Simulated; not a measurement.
A first try at a ranking of structure types by relaxed energy of La on several prototypes, using the program through its Python package.

Script `prototypes_la.py`:
```python
"""La on common prototypes, each relaxed."""

import dft as az
import numpy as np

FUNCTIONAL = "r2scan"
KSPACING = 0.27
FILLING = "mv"


def diamond(A, a):
    return (
        az.Lattice.fcc(a)
        .space_group(227, origin_choice=1)
        .atom(A, [0, 0, 0])
        .primitive()
    )


def hcp(a_site, a):
    return (
        az.Lattice.from_parameters(a, a, 1.633 * a, alpha=90, beta=90, gamma=120)
        .space_group(194)
        .atom(a_site, [1 / 3, 2 / 3, 0.25])
    )


def bcc(a_site, a):
    return az.Crystal.bcc(a_site, a=a)


def sc(a_site, a):
    return (
        az.Lattice.cubic(a)
        .space_group(221)
        .atom(a_site, [0, 0, 0])
    )


def run_phase(name, crystal):
    calc = (
        crystal.calculation()
        .functional(FUNCTIONAL)
        .basis(21 * az.Ha)
        .kpoints(spacing=KSPACING)
        .occupations(FILLING)
        .stress()
        .band_table()
    )
    calc = calc.relax(force_tolerance=0.01, max_steps=30, cell=True)
    return calc.run(threads=1)

def relaxed_twice(name, crystal):
    # the second pass draws mesh and plane waves anew for the relaxed cell
    first = run_phase(name, crystal)
    again = az.Crystal(lattice=az.Lattice.of(first.lattice.cell_ang))
    for site in first.report["lattice"]["sites"]:
        again = again.atom(site["symbol"], site["position_frac"])
    return run_phase(name, again)


def volume_per_atom(outcome):
    return abs(np.linalg.det(outcome.lattice.cell_ang)) / len(outcome.lattice.sites)


def pressure_gpa(outcome):
    return float(np.trace(outcome.report["stress_gpa"]) / 3)

# starting lattice constants are rough guesses; the relaxation finds the rest
phases = {}
phases["diamond"] = diamond("La", 7.3)
phases["hcp"] = hcp("La", 3.75)
phases["bcc"] = bcc("La", 4.21)
phases["sc"] = sc("La", 3.45)

done = {}
for name, crystal in phases.items():
    try:
        done[name] = relaxed_twice(name, crystal)
    except az.NonConvergedError as error:
        print(name, "did not converge:", str(error)[:120])

energy = {name: o.report["energy_sigma0_ev"] / len(o.lattice.sites) for name, o in done.items()}
lowest = min(energy.values())
rows = [(name, len(o.lattice.sites), 1000 * (energy[name] - lowest), volume_per_atom(o), pressure_gpa(o)) for name, o in done.items()]
rows.sort(key=lambda row: row[2])
print("     phase       atoms  dE (meV/atom)  V (A^3/atom)     P (GPa)")
for row in rows:
    print(f"{str(row[0]):>10}  {row[1]:10d}  {row[2]:13.1f}  {row[3]:12.3f}  {row[4]:10.2f}")
print("order:", " < ".join(row[0] for row in rows))
```

```console
$ python prototypes_la.py
Traceback (most recent call last):
  File "prototypes_la.py", line 79, in <module>
    done[name] = relaxed_twice(name, crystal)
                 ~~~~~~~~~~~~~^^^^^^^^^^^^^^^
  File "prototypes_la.py", line 55, in relaxed_twice
    first = run_phase(name, crystal)
  File "prototypes_la.py", line 46, in run_phase
    .occupations(FILLING)
     ~~~~~~~~~~~^^^^^^^^^
  ...
dft.errors.InputError: .occupations('mv'): not one of fermi_dirac, gaussian, methfessel_paxton, cold, fixed, tetrahedron, tetrahedron_uncorrected, explicit  [scf.occupations.method]
```
(Library frames cut from the traceback.)

Find the fault and give the corrected script.

The fault: the smearing's name isn't one that the program knows. The change:

```diff
--- before
+++ after
@@ -7,3 +7,4 @@
 KSPACING = 0.27
-FILLING = "mv"
+FILLING = "cold"
+WIDTH_EV = 0.1
 
@@ -45,3 +46,3 @@
         .kpoints(spacing=KSPACING)
-        .occupations(FILLING)
+        .occupations(FILLING, width=WIDTH_EV)
         .stress()
```

The mended script runs so:

```console
$ python prototypes_la.py
     phase       atoms  dE (meV/atom)  V (A^3/atom)     P (GPa)
       hcp           2            0.0        38.435       -0.03
       bcc           1           68.8        38.136        0.01
        sc           1          420.0        35.900        0.01
   diamond           2          846.3        36.899       -0.03
order: hcp < bcc < sc < diamond
```

Reading the output:
- For the metals among these phases the mesh is modest: differences between phases can be off by up to 40 meV an atom.
- Pressure is positive in compression.
- The cells are built on prototypes, so most aren't the phase found in nature. Rows bear the name of their start, and a relaxation keeps or raises the symmetry. Differences under about 40 meV an atom lie within the error of mesh and functional.
- Wall time of the script: 4.2 min on 1 thread of Arm Neoverse N1, on a shared host, peak memory 0.85 GiB.

(Lines on the test bed's own set-up are left out of the output.)
